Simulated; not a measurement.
All numbers below come from DFT PBE, scalar-relativistic, plane waves, PAW. Settings: cutoff 420 eV, Γ-centred meshes spaced at most about 0.3 Å⁻¹, and about 0.25 Å⁻¹ or finer for metals (2π included), Gaussian smearing. No spin polarisation in the final relaxations.

Temperature and zero-point effects are left out.

Two forms of Ta3Al2N5 were relaxed alike.

A.

Space group P-6m2 (No. 187). a = 2.921 Å, b = 2.921 Å, c = 13.869 Å, α = 90.00°, β = 90.00°, γ = 120.00°
```tsv
atom	site	symmetry	x	y	z
Ta	2g	3m.	0.0000	0.0000	0.7905
Ta	1a	-6m2	0.0000	0.0000	0.0000
Al	2g	3m.	0.0000	0.0000	0.4066
N	2i	3m.	0.6667	0.3333	0.6862
N	2i	3m.	0.6667	0.3333	0.8954
N	1f	-6m2	0.6667	0.3333	0.5000
```

B.

Space group P-6m2 (No. 187). a = 2.922 Å, b = 2.922 Å, c = 13.837 Å, α = 90.00°, β = 90.00°, γ = 120.00°
```tsv
atom	site	symmetry	x	y	z
Ta	2g	3m.	0.0000	0.0000	0.8952
Ta	1b	-6m2	0.0000	0.0000	0.5000
Al	2g	3m.	0.0000	0.0000	0.6974
N	2i	3m.	0.6667	0.3333	0.6050
N	2i	3m.	0.6667	0.3333	0.7903
N	1e	-6m2	0.6667	0.3333	0.0000
```

Task: Which arrangement of the elements on these sites is preferred, and by what margin?

Result: A is lower, by 16 meV/atom. The two share one framework of sites and differ in which element sits where. A has Ta and Al ordered on tungsten carbide sites, space group P-6m2 (No. 187), 10.2 Å³/atom and no gap on its mesh; B has Ta and Al ordered on tungsten carbide sites, space group P-6m2 (No. 187), 10.2 Å³/atom and no gap. Counting N atoms around Al and Ta (those within 1.25 times the shortest such distance or 1.15 times the sum of covalent radii), A and B both have Ta 6, Al 6. In A, Ta on a site of symmetry 3m is surrounded by 6 N at 2.22–2.23 Å, 1 Al at 2.73 Å and 7 Ta at 2.91–2.92 Å; Al is surrounded by 6 N at 2.12–2.13 Å, 1 Al at 2.59 Å and 1 Ta at 2.73 Å; around N on a site of symmetry 3m lie 3 Al at 2.12 Å and 3 Ta at 2.22 Å; 3 more sites not described. In B, Ta on a site of symmetry 3m has 6 N at 2.22–2.23 Å, 1 Al at 2.74 Å and 7 Ta at 2.90–2.92 Å; Al has 6 N at 2.12 Å and 2 Ta at 2.73–2.74 Å; N on a site of symmetry 3m is surrounded by 3 Al at 2.12 Å and 3 Ta at 2.23 Å; 3 more sites not described. Both come from invented guesses.

These runs have no spin–orbit coupling, which can matter for Ta. The zero gap of P-6m2 at 10.2 Å³/atom may come from the functional, which often closes small gaps, or the cell may be a true semimetal. Cells relaxed within their symmetry can be saddle points.

Of two of the runs behind this (PBE cell relaxation; inputs of 10 atoms), the shorter took 3.2 min of wall time and the longer 3.9 min, on one thread of Arm Neoverse N1. Launch command: `dft run input.yaml --threads 1 --pin off --max-ram 2560MiB --backend cpu --events-out ev --progress --plain --runs-dir out`. The hosts were shared, so the times are rough. The program was a development build.
